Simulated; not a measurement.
**Two states of MgCrF$_{6}$**

```yaml
crystal:
  lattice:
    - [4.88582, -0.00468, 0.01336]
    - [-2.44696, 4.23942, -0.01883]
    - [0.01419, -2.83680, 4.27373]
  atoms:
    - { symbol: Cr, position: [0.02596, 0.01174, 0.01396] }
    - { symbol: F, position: [0.25355, 0.89995, 0.76045] }
    - { symbol: F, position: [0.86678, 0.10489, 0.76254] }
    - { symbol: F, position: [0.65572, 0.51984, 0.75952] }
    - { symbol: F, position: [0.76031, 0.10010, 0.25228] }
    - { symbol: F, position: [0.15761, 0.91003, 0.25762] }
    - { symbol: F, position: [0.34688, 0.49867, 0.24662] }
    - { symbol: Mg, position: [0.51170, 0.00947, 0.50852] }
```

Single point with r2SCAN, with U_eff = 3.24 eV on Cr d (all-electron-ortho-atomic projectors). Cutoff 500 eV, PAW datasets, 5×5×4 Γ-centred k mesh, fermi-dirac filling (width 0.066 eV). The cell carries a charge of -1 e on a uniform background.

State A: Cr1 down (collinear spin). State B: no moments (no spin polarisation).

Problem. Which state is lower, and how do they differ?

Solution. State A is lower by 496.7 meV an atom at zero smearing; in free energy at this smearing B lies +491.3 meV an atom from A.

| state | free energy (meV/atom) | largest moment in a small sphere (μB) | net moment (μB/cell) | gap on mesh (eV) | pressure (GPa) | largest force (eV/Å) |
| --- | --- | --- | --- | --- | --- | --- |
| A | 0.0 | 2.25 | 3.00 | 5.61 | n/a | 3.04 |
| B | 491.3 | 0.00 | 0.00 | metal | n/a | 2.90 |

Origin: a strained cell with displaced atoms, so it need not be a known compound. Caveats: an odd or shifted mesh can miss the band edges, so this level's true gap may be smaller; atoms or cell far from equilibrium; charged cell with a uniform background; odd electron count without spin polarisation, so a magnetic state may lie lower; the Fermi level lies in a narrow band between gaps, which spin or distortion may split; the k mesh is coarse if the cell is a metal.

Cost: of two timed runs behind this (inputs of 8 atoms), the shorter took 3.3 min of wall time and the longer 4.1 min, on one thread (processor not recorded). The program was a development build.
